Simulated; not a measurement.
**What a change of settings does to a run on LaP**

The structure comes from a relaxation in the same program, started in the rocksalt type. Whether it is a known phase or the ground state wasn't checked. The listed cell was then made from it by scaling, straining or moving an atom.

First run: DFT, PBE, all-electron LAPW, scalar-relativistic.

Command: `dft run input.yaml --threads 1 --pin off --max-ram 2048MiB --backend cpu --events-out ev --progress --plain --runs-dir out` The run took 13 s on 1 thread of Arm Neoverse V1 (shared host).

```yaml
crystal:
  lattice:
    - [0.0, 3.0854224619, 3.0854224619]
    - [3.0854224619, 0.0, 3.0854224619]
    - [3.0854224619, 3.0854224619, 0.0]
  atoms:
    - { symbol: La, position: [0.0, 0.0, 0.0] }
    - { symbol: P, position: [0.5, 0.5, 0.5] }
kpoints:
  mp_grid: { grid: [11, 11, 11] }
scf:
  occupations: { method: fermi_dirac, width: 0.08 }
hamiltonian:
  xc: pbe
  pseudopotentials: { kind: all_electron, lapw: { basis_error: 0.00025 } }
output:
  forces: true
  stress: true
  eigenvalues: true
```

Result: converged; pressure -3.72 GPa; a gap of under 0.03 eV on the k mesh; 7 SCF iterations.

No spin–orbit coupling, which matters for the heavy atoms here.

A second input differs as follows:

```diff
@@ -8,7 +8,8 @@
     - { symbol: P, position: [0.5, 0.5, 0.5] }
 kpoints:
-  mp_grid: { grid: [11, 11, 11] }
+  mp_grid: { grid: [1, 1, 1] }
 scf:
   occupations: { method: fermi_dirac, width: 0.08 }
+  max_iter: 60
 hamiltonian:
   xc: pbe
```

What is wrong with it, and what does the program do?

The fault is one k-point for a small cell. The run converged; energy at zero smearing +4262.0 meV/atom from the first run; pressure 15.57 GPa; gap on the k mesh 0.98 eV (the mesh can miss the band edges); 14 SCF iterations. Such numbers aren't properties of the crystal. The log ends:
```
       15.566937      -0.000000      -0.000000
       -0.000000      15.566937       0.000000
       -0.000000       0.000000      15.566937
  P = ⅓ Tr σ = 15.5669 GPa (155.669 kbar)
--- Band table (eV) ---
  k-point 0: bands = ["-245.4131", "-179.0906", "-179.0906", "-179.0906", "-153.2862", "-103.7300", "-103.7300", "-103.7300", "-83.3024", "-83.3024", "-83.3024", "-83.2234", "-83.2234", "-20.5927", "-4.4068", "-4.4068", "-4.4068", "2.6512", "11.6324", "11.6324", "11.6324", "12.6136", "12.6136", "12.6136", "13.4596", "13.4596"]
```
